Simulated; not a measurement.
## Structures of GaH₂: which is lowest?

Plane-wave DFT with scalar-relativistic PAW potentials, cutoff 420 eV, Γ-centred meshes chosen by cell and gap, Gaussian smearing with energies taken to zero width. Every cell was relaxed (cell and atoms) in a run of its own, within the symmetry of its start. Functional: PBE.

Relaxed structures (starts from databases or built by putting these elements on another compound's sites):
A. P6/mmm, 3 atoms in the computed cell, a = 3.021 Å, c = 3.172 Å; sites (symmetry × multiplicity) Ga 6/mmm × 1, H -6m2 × 2; start: built
B. Fm-3m, 3 atoms in the computed cell, a = 4.814 Å; sites (symmetry × multiplicity) Ga m-3m × 4, H -43m × 8; start: built
C. I4/mcm, 6 atoms in the computed cell, a = 4.444 Å, c = 5.380 Å; sites (symmetry × multiplicity) Ga 422 × 4, H m.2m × 8; start: built

Rank them by energy. Could pressure change the order?

```csv
structure,group,E − E(lowest) (meV/atom),V (Å³/atom),gap on mesh (eV)
B,Fm-3m,0.0,9.30,0.00
C,I4/mcm,96,8.86,0.00
A,P6/mmm,319,8.36,0.00
```

B is lowest, 96 meV/atom under C. C is denser by 0.44 Å³/atom, so pressure favours it: ΔE/ΔV, with ΔE in eV and 1 eV/Å³ = 160.2 GPa, gives about 35 GPa for equal enthalpy if both cells were rigid; at such pressures compression changes ΔV much, so this is a scale only. Other structures may lie lower than all of these, and vibrations aren't counted.

Run times: 3 timed runs behind this (PBE cell relaxation; inputs of 3 to 6 atoms) needed 14 to 43 s of wall time each, on one thread of Arm Neoverse V1. Launch command: `dft run input.yaml --threads 1 --pin off --max-ram 2560MiB --backend cpu --events-out ev --progress --plain --runs-dir out`. The hosts were shared with other jobs. The program was a development build.
